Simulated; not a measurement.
## VO2 at a changed volume — coordination and O-17 quadrupole coupling

Cell: a COD entry, relaxed with PBE at fixed cell and then changed (volume scaled by 0.94, ions relaxed).

Space group Pnma (No. 62); a = 9.1983, b = 2.8702, c = 4.7902 Å.

| site | Wyckoff | site symmetry | x | y | z |
| --- | --- | --- | --- | --- | --- |
| V | 4c | .m. | 0.1356 | 0.2500 | 0.0997 |
| O5 | 4c | .m. | 0.7652 | 0.2500 | 0.1106 |
| O9 | 4c | .m. | 0.9814 | 0.2500 | 0.7830 |

One atom of each set is listed.

All values are calculated (DFT, PBE, plane waves and PAW, scalar-relativistic, collinear spin, 420 eV cutoff, Γ-centred 4×12×8 k-points, Fermi–Dirac smearing 0.05 eV), not measured. Start moments as typed (μB): 1 on each V, none on the rest.

Q(O-17) = -25.58 mb.

Task: Order the O environments from the weakest to the strongest quadrupole coupling.
A. O9: 3 V at 1.88–2.08 Å
B. O5: 3 V at 1.83–1.98 Å

Result: A (0.396 MHz, η = 0.90), B (1.50 MHz, η = 0.23).

At O5 V_zz stands upright on the plane through its three neighbours (within 4°).

The run finds no gap above 0.1 eV (a metal, or nearly one), so the gradients can move by 10 % or more with the k-mesh. Semilocal functionals can leave a metal where correlation in the d or f shell opens a gap in the real compound, and that would change the values at and beside V. All moments are parallel here, as the start or the cell imposes; many such compounds order antiparallel, where fields and spin densities carried over to other atoms largely cancel. The magnetic order is the one that the run reached from its start moments, not necessarily the measured one (the real compound may not order at all).

Run time: the run behind this (12 atoms in its input) needed 3.2 min of wall time on 4 threads of Arm Neoverse V1, with a peak memory of 1.6 GiB. The command was `dft run input.yaml --threads 4 --pin off --max-ram 8192MiB --backend cpu --events-out ev --progress --plain --runs-dir out`. The host was shared, so the time is rough. The program was a development build.
